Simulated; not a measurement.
Phonon spectrum of NbMo$_{3}$S$_{8}$

Computed with DFT PBE, scalar-relativistic, plane waves, PAW. Plane waves to 420 eV; Γ-centred k mesh 12×12×2; Fermi-Dirac smearing of 0.15 eV. No spin polarisation. Phonons by linear response, acoustic sum rule imposed.

Equilibrium structure at this level:
```
Nb Mo S
1.0
     3.25378    0.00000    0.00000
    -1.62689    2.81785    0.00000
     0.00000    0.00000   27.05941
Nb Mo S
1 3 8
Direct
  0.00000 0.00000 0.50000
  0.00000 0.00000 0.00000
  0.00000 0.00000 0.25185
  0.00000 0.00000 0.74815
  0.33333 0.66667 0.05743
  0.33333 0.66667 0.30926
  0.33333 0.66667 0.55899
  0.33333 0.66667 0.80558
  0.66667 0.33333 0.19442
  0.66667 0.33333 0.44101
  0.66667 0.33333 0.69074
  0.66667 0.33333 0.94257
```

The cell was found from a structure generator's guess, not taken from experiment. In a metal, frequencies and elastic constants depend on the k mesh and the smearing, soft modes and shear constants most. The q mesh is coarse, so values between its points are rough. No dispersion correction is applied, so modes and constants that involve weak contacts between layers, chains or molecules come out too soft.

Force constants from linear response on a 3×3×1 q mesh.

(1) Is the structure dynamically stable on the q mesh?

(2) Give the frequencies (cm⁻¹) at the zone-boundary points of high symmetry (interpolated where a point lies off the q mesh).

Answers

(1) No: at q = (0.333, 0.333, 0.000) a mode is imaginary, 195i cm⁻¹.

(2)
```tsv
point	q	frequencies
M	0.500 0.000 0.000	174i 173i 173i 42i 41i 41i 87 111 125 126 126 136 231 246 246 246 278 278 278 279 305 305 305 308 309 309 310 317 342 342 342 347 347 347 351 353
K	0.333 0.333 0.000	194i 194i 193i 193i 192i 192i 117 132 132 132 140 140 281 281 281 291 291 291 291 292 292 298 298 309 316 316 317 317 317 317 320 321 321 325 325 331
A	0.000 0.000 0.500	≈0 ≈0 ≈0 ≈0 ≈0 6 7 7 8 8 13 14 194 194 194 194 195 195 220 220 248 248 251 251 251 251 251 251 348 349 349 355 386 386 386 411
L	0.500 0.000 0.500	174i 173i 173i 42i 41i 41i 87 111 125 126 126 136 231 246 246 246 278 278 278 279 305 305 305 308 309 309 310 317 342 342 342 347 347 347 351 353
H	0.333 0.333 0.500	194i 194i 193i 193i 192i 192i 117 132 132 132 140 140 281 281 281 291 291 291 291 292 292 298 298 309 316 316 317 317 317 317 320 321 321 325 325 331
```

The PBE phonon run behind this needed 18 min on 4 threads of AMD EPYC 9B45 (Zen 5), with a peak memory of 5 GiB. Command: `dft run input.yaml --threads 4 --pin off --max-ram 8192MiB --backend cpu --events-out ev --progress --plain --runs-dir out`. The host was shared, and the program was a development build.
